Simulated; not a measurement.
## YTe, relaxed from a PbO-type start to space group Pm-3m (read at 0.02 Å)

Method: PBE, scalar-relativistic; no spin polarisation; PAW, 420 eV, Γ-centred 6×6×10 mesh, 0.05 eV Gaussian smearing. The datasets are the program's generated set soft_2.

```xyz
4
Lattice="5.3515 0.0000 0.0000 0.0000 5.3515 0.0000 0.0000 0.0000 3.7839" Properties=species:S:1:pos:R:3 pbc="T T T"
Y     2.6757    0.0000    1.8919
Y     0.0000    2.6757    1.8919
Te    0.0000    0.0000    0.0000
Te    2.6757    2.6757    0.0000
```

The start was a prototype's sites filled with these elements. The Crystallography Open Database lists the compound in space group Fm-3m (rock salt), so this is a trial structure.

Cell and atoms are those of this level's equilibrium.

The cell has space group Pm-3m (read at 0.01 Å). In it the stress is 0.00, 0.00, 0.00, 0.00, 0.00, 0.00 GPa and the largest force component 0.000 eV/Å. Each change below starts from this cell, without further relaxation. Stress is in GPa, positive in compression, in the order xx, yy, zz, yz, xz, xy; energies are counted from the cell above and are free energies with the smearing's entropy, which match forces and stress in a metal.

**Question.** One atom was moved along a Cartesian axis, and these forces appeared. Which atom, and about how far?
| atom | Fx (eV/Å) | Fy | Fz |
| --- | --- | --- | --- |
| Y1 | 0.000 | 0.013 | 0.000 |
| Y2 | 0.000 | 0.035 | 0.000 |
| Te3 | 0.000 | -0.071 | 0.000 |
| Te4 | 0.000 | 0.024 | 0.000 |

**Answer.** Atom 3 (Te) is moved by 0.02 Å along y; the energy changes by 0.7 meV per cell.

**Question.** What happens when atom 4 (Te) is moved by 0.08 Å along x?

**Answer.** The energy changes by 11.5 meV per cell, and the force on it along the shift is -0.290 eV/Å (−F/u = 3.62 eV/Å²). Stress: 0.13, 0.02, 0.05, 0.00, 0.00, 0.00.
```tsv
atom	Fx (eV/Å)	Fy	Fz
Y1	0.050	0.000	0.000
Y2	0.143	0.000	0.000
Te3	0.096	0.000	0.000
Te4	-0.290	0.000	0.000
```
In a harmonic crystal the energy would rise by −½F·u = ½ × 3.62 × 0.08² eV = 11.6 meV, which matches.

**Question.** A single strain component, atoms carried along, gave the stress 0.04, 0.04, 0.00, 0.00, 0.00, 0.88. Which component, and about how large?

**Answer.** An engineering strain of -2 % in xy; the energy changes by 5.9 meV per cell.

**Question.** What stress follows from an engineering strain of -1 % in xy, atoms carried along?

**Answer.** 0.01, 0.01, 0.00, 0.00, 0.00, 0.44 GPa; the energy changes by 1.5 meV per cell.
The change of the stress over the strain gives a clamped-atom stiffness of about 44 GPa for this component.
In a harmonic crystal the energy would rise by V(½Cε² − σ₀ε), with σ₀ the stress of the unstrained cell, = 1.5 meV, which matches.

**Question.** All atoms and the cell are disturbed at random:
```
CELL_PARAMETERS angstrom
5.41740 0.01817 0.00274
0.01817 5.38174 -0.00902
0.00194 -0.00638 3.77664
ATOMIC_POSITIONS crystal
Y 0.48998 0.00799 0.49197
Y 0.00480 0.50588 0.50426
Te 0.00336 0.99791 0.98368
Te 0.50187 0.48822 0.02009
```
Give the energy change, the stress and the forces.

**Answer.** 45.6 meV per cell; stress -1.33, -0.64, -0.09, -0.12, -0.12, -0.26 GPa.
```
atom  Fx (eV/Å)      Fy      Fz
  Y1      0.237  -0.236   0.112
  Y2     -0.125  -0.122  -0.055
 Te3     -0.104   0.053   0.108
 Te4     -0.008   0.305  -0.165
```

**Question.** All atoms and the cell are disturbed at random:
```xyz
4
Lattice="5.3420 -0.0590 -0.0088 -0.0590 5.3520 0.0060 -0.0062 0.0043 3.7169" Properties=species:S:1:pos:R:3 pbc="T T T"
Y     2.6453   -0.0498    1.8684
Y    -0.0536    2.6503    1.9085
Te   -0.0121    0.0478   -0.0146
Te    2.6971    2.6490   -0.0481
```
Give the energy change, the stress and the forces.

**Answer.** 53.1 meV per cell; stress 1.10, 0.99, 2.65, -0.24, -0.13, 0.96 GPa.
```tsv
atom	Fx (eV/Å)	Fy	Fz
Y1	0.067	0.087	-0.097
Y2	0.167	0.186	-0.223
Te3	0.049	-0.245	0.123
Te4	-0.284	-0.028	0.196
```

No spin–orbit coupling, a notable omission for heavy elements.

Run times: 7 timed runs behind this (PBE single point; inputs of 4 atoms) took 5.7 to 28 s of wall time each (median 17 s), on 2 threads of Arm Neoverse V2. Launch command: `dft run input.yaml --threads 2 --pin off --max-ram 2662MiB --backend cpu --events-out ev --progress --plain --runs-dir out`. The hosts were shared with other jobs. The program was a development build.
